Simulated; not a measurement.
**ZrTi2O6: stable or not**

It was reached by relaxing an invented guess, and it needn't be the stable form of this composition.

Computed with DFT PBE, scalar-relativistic, plane waves, PAW. The final run on the 9-atom cell used 420 eV, a Γ-centred 6×6×4 mesh, 0.02 eV smearing and no spin polarisation.

```xyz
9
Lattice="5.2008 -2.9063 0.0000 5.2008 2.9063 0.0000 -0.0223 0.0000 6.4885" Properties=species:S:1:pos:R:3 pbc="T T T"
Zr    5.1897    0.0182    3.2443
Ti    7.7994    1.4447    1.0505
Ti    2.5800    1.4447    5.4380
O     8.1267   -0.0334    0.0350
O     6.3593    1.1188    2.1096
O     6.3461   -1.0864    4.3883
O     4.0201    1.1188    4.3790
O     4.0333   -1.0864    2.1002
O     2.2526   -0.0334    6.4535
```

Formation energies are uncorrected and refer to the elements' standard structures at the same level (O₂ as a molecule).

**Question.** These tests were run: energy against the elements; phonons at Γ; elastic tensor. What do they show?

**Answer.**

```json
{"test": "energy against the elements", "result": "−3.072 eV/atom"}
{"test": "phonons at Γ", "result": "lowest optical mode 21 cm⁻¹"}
{"test": "elastic tensor", "result": "least eigenvalue 7 GPa"}
```

It fails none of these tests. Other phases of the system weren't compared here, so this isn't yet thermodynamic stability. Phonons away from Γ weren't computed.

The run for the phonons used a 6×6×4 k mesh. The run for the elastic tensor used a 6×6×4 k mesh.

Wall-clock times, where recorded: PBE single point (9 atoms), 29 s; PBE cell relaxation (2 runs, 9 atoms), 2.6 to 11 min each; PBE phonon run, 7.4 min; PBE elastic-constant run (9 atoms), 25 min. They ran on 4 threads of Intel Xeon Platinum 8488C (Sapphire Rapids). The times give a sense of scale, and aren't a controlled comparison. The hosts were shared, and the program was a development build.
